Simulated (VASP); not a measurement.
# TlCl: self-consistent run

TlCl, molecule in box, 2 atoms in the cell. LDA; PAW potentials Cl, Tl_d (LDA set).

The cell is changed on purpose: last atom moved by 0.05 Å along z.

What the run is for: forces.

## Input

INCAR:
```
GGA = CA ; ISMEAR = 0
SIGMA = 0.03 ; LWAVE = F
LCHARG = F ; ISIF = 0
PREC = Accurate ; LASPH = T
LREAL = F ; ALGO = Normal
EDIFF = 1E-8 ; NELM = 120
GGA_COMPAT = F ; ENCUT = 590
EFERMI = MIDGAP ; NBANDS = 30
```

KPOINTS:
```
k-points
0
Gamma
  1 1 1
```

POSCAR:
```
TlCl
1.0
    9.0000000000      0.0000000000      0.0000000000
    0.0000000000      9.0000000000      0.0000000000
    0.0000000000      0.0000000000     12.0000000000
Cl Tl
1 1
Direct
    0.5014444400      0.5023333300      0.3992989200
    0.5014444400      0.5023333300      0.6105344200
```

Commands:
```
cat potpaw_LDA.64/Cl/POTCAR potpaw_LDA.64/Tl_d/POTCAR > POTCAR
mpirun -np 1 vasp_gam > vasp.out
```

## Result

- Gap on the mesh (eV): 3.993
- Fermi level (eV): -4.186

Levels at the zone centre (eV from the valence top there):

| 1 | 2 | 3 |
|---|---|---|
| -0.070 | 0.000 | 3.993 |

The largest force is 0.495 eV/A.

VASP 6.6.1 took 49 s on 1 core (Intel Xeon Platinum 8488C (Sapphire Rapids)), a shared host.
